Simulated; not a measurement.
All numbers below come from an electronic-structure code, DFT PBE, scalar-relativistic, plane waves, PAW. Settings: cutoff 420 eV, Γ-centred meshes spaced at most about 0.3 Å⁻¹ (2π included), Gaussian smearing. No spin polarisation.

These are static total energies at zero pressure.

Two forms of Ga2TeS5 were relaxed alike.

A.

```
Ga Te S
1.0
     2.55997   -6.14568    0.00000
     2.55997    6.14568    0.00000
     0.00000    0.00000   12.06337
Ga Te S
4 2 10
Direct
  0.84542 0.15458 0.04900
  0.84542 0.15458 0.45100
  0.15458 0.84542 0.54900
  0.15458 0.84542 0.95100
  0.19758 0.80243 0.25000
  0.80243 0.19758 0.75000
  0.04604 0.95396 0.11301
  0.04604 0.95396 0.38699
  0.95396 0.04604 0.61301
  0.95396 0.04604 0.88699
  0.67816 0.32184 0.94917
  0.67816 0.32184 0.55083
  0.32184 0.67816 0.05083
  0.32184 0.67816 0.44917
  0.77447 0.22553 0.25000
  0.22553 0.77447 0.75000
```

B.

```
Ga Te S
1.0
    -4.12095    4.12095    3.11413
     4.12095   -4.12095    3.11413
     4.12095    4.12095   -3.11413
Ga Te S
2 1 5
Direct
  0.25428 0.75428 0.50000
  0.75428 0.25428 0.50000
  0.96638 0.96638 0.00000
  0.68007 0.11516 0.78749
  0.89258 0.68007 0.56491
  0.11516 0.32767 0.43509
  0.32767 0.89258 0.21251
  0.60957 0.60957 0.00000
```

Problem. Which is lower in energy, and by how much?

Solution. B is lower, by 142 meV/atom. A has space group Cmcm (No. 63), 23.7 Å³/atom and a gap of 0.59 eV on its mesh; B has space group I4 (No. 79), 26.4 Å³/atom and a gap of 1.54 eV. Counting S atoms around Ga and Te (those within 1.25 times the shortest such distance or 1.15 times the sum of covalent radii, 1.27 where that leaves under three; a plus sign parts nearer from farther groups), A has Ga 6, Te 2+4 and B has Ga 4, Te 1+4. The lower one is the more open, so pressure narrows the difference. Both come from invented guesses. The lowest form computed isn't among them: it has space group P3m1 (No. 156), 25.1 Å³/atom and lies 15 meV/atom below the best shown.

These runs have no spin–orbit coupling, which can matter for Te. Kohn–Sham gaps at this level usually fall short of measured ones. The missing spin–orbit coupling can work the other way here. Cells relaxed within their symmetry can be saddle points. Some structure types and database cells were kept out of the candidates from the start, so a known form may be missing.
